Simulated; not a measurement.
A series in volume ratio on LaGa2

Results calculated with an electronic-structure code, not measured. Plane-wave density functional theory, PAW datasets, Gaussian smearing 0.05 eV: equation of state, the given zero-pressure cell scaled in volume with shape and atoms relaxed.

The cell before it is scaled or strained (space group P6/mmm, No. 191):
```
LaGa2
1.0
      4.3482     0.0000     0.0000
     -2.1741     3.7656     0.0000
      0.0000     0.0000     4.4888
La Ga
1 2
Direct
  0.00000 0.00000 0.00000
  0.33330 0.66670 0.50000
  0.66670 0.33330 0.50000
```

Settings of every row: functional rPW86-PBE; exact exchange fraction 0; fraction rule fixed; exchange screening 0 Å⁻¹; dispersion rVV10; spin treatment none; moment partition spheres; spin axis none; wave cutoff 420 eV; k mesh 8x8x6.

Atom hubbard u: 0 on all atoms.

Limits: no spin-orbit coupling, which matters for these elements.

| row | volume ratio | V (Å³/atom) | pressure (GPa) | energy above given cell (meV per atom) |
| --- | --- | --- | --- | --- |
| 1 | 0.96 | 23.519 | 2.88 | 8.51 |
| 2 | 0.98 | 24.009 | 1.37 | 2.07 |
| 3 | 1 | 24.499 | 0.01 | 0 |
| 4 | 1.02 | 24.989 | ? | ? |
| 5 | 1.04 | 25.479 | -2.3 | 7.22 |

Question: what pressure and energy above given cell should row 4 give?

Worked fit of pressure. Take u = (V_r/V)^(2/3) − 1 with V_r = 24.254 Å³ an atom, which is twice the finite (Eulerian) strain; such expansions in the strain, on which the Birch-Murnaghan equation of state is built, carry the rest volume and the bulk modulus. The shown rows have u = 0.02073, 0.00679, -0.00668, -0.03232. Least squares give pressure = 0.672 + 100.83 × u + 274.7 × u² GPa; a straight line predicts inner rows, each left out in turn, worse (root mean square 0.12 against 0.0015 GPa). All shown rows lie on it to the printed digit. The pressure vanishes at u = -0.0068, or V = 24.5 Å³ an atom, and there the bulk modulus with shape and atoms relaxed is B = −V dP/dV = (2/3)(1 + u) dP/du = 64.3 GPa. The withheld row has u = -0.01971, so the fit gives 0.672 + 100.83 × (-0.01971) + 274.7 × (-0.01971)² = -1.21 GPa.

The calculation gave -1.21 GPa. The fit meets it to the printed digit.

Worked fit of energy above given cell. Take u = (V_r/V)^(2/3) − 1 with V_r = 24.254 Å³ an atom, which is twice the finite (Eulerian) strain; such expansions in the strain, on which the Birch-Murnaghan equation of state is built, carry the rest volume and the bulk modulus. The shown rows have u = 0.02073, 0.00679, -0.00668, -0.03232. Least squares give energy above given cell = 0.521 + 153.68 × u + 11169.4 × u² meV per atom; a straight line predicts inner rows, each left out in turn, worse (root mean square 4.9 against 0.019 meV per atom). The rows lie off it by 0.00, -0.01, 0.01, 0.00. Its lowest point lies at u = -0.0069, or V = 24.51 Å³ an atom, and the curvature there gives the bulk modulus with shape and atoms relaxed, B = (4/9)(1 + u)² E″(u)/V = 64 GPa. The withheld row has u = -0.01971, so the fit gives 0.521 + 153.68 × (-0.01971) + 11169.4 × (-0.01971)² = 1.83 meV per atom.

The calculation gave 1.84 meV per atom. The fit lies 0.01 meV per atom (0.12 % of the column's range) below it, one unit of the last digit.

Cost: 5 of the runs behind this (inputs of 3 atoms) took 4.3 to 5 s of wall time each (median 4.8 s), on 4 threads of Arm Neoverse V1. Launch command: `dft run input.yaml --threads 4 --pin off --max-ram 6144MiB --backend cpu --events-out ev --progress --plain --runs-dir out`. The hosts were shared, so the times are rough. The program was a development build.
